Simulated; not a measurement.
The elements of this relaxed trial crystal are hidden behind letters.

```
lattice vectors (Å)
   5.1714    0.0000    0.0000
   0.0000    6.4020    0.0000
   0.0000    0.0000    4.0119
fractional positions
X 0.0000 0.0000 0.0000
X 0.5000 0.5000 0.5000
Z 0.1883 0.3904 0.0000
Z 0.3117 0.8904 0.5000
Z 0.8117 0.6096 0.0000
Z 0.6883 0.1096 0.5000
```

Computed with DFT PBE, scalar-relativistic, plane waves, PAW. Plane waves to 420 eV, an 8×6×10 mesh through Γ for the 6-atom cell and 0.01 eV Gaussian smearing; no spin polarisation.

- Space group: Pnnm (No. 58)
- Conventional cell: a = 5.171 Å, b = 6.402 Å, c = 4.012 Å
- Volume per atom: 22.14 Å³
- Density: 5.58 g/cm³
- Energy over the elements: −0.299 eV/atom
- Gap on the 8×6×10 mesh of the 6-atom cell: 0.14 eV

Energies are uncorrected and count from the elements' standard states at the same level.

Question: X is a d-block element of period 4 and Z is a p-block element of period 4. Which elements are they?

Answer: X = Zn, Z = Se, so the formula is ZnSe2, here in the marcasite type. Density times volume gives a mean mass of 5.58 × 22.14/1.6605 = 74.4 u per atom, and this set has 74.4 u. Zn is surrounded by 6 Se at 2.67–2.68 Å; around Se lie 1 Se at 2.40 Å and 3 Zn at 2.67–2.68 Å. Other sets within the hints have nearly the same mass, so mass alone doesn't settle it; this one was computed.

Kohn–Sham gaps at this level usually fall short of measured ones. Symmetry constrained the relaxation, so the result can be a saddle point.

Wall-clock times with 6 atoms in the input, where recorded: PBE single point, 9 s; PBE cell relaxation (2 runs), 59 s to 5.7 min each. They ran on one thread of Intel Xeon at 2.7 GHz. Launch command: `dft run input.yaml --threads 1 --pin off --max-ram 2560MiB --backend cpu --events-out ev --progress --plain --runs-dir out`. Each time covers all that its run computed. The hosts were shared, so the times are rough. The program was a development build.
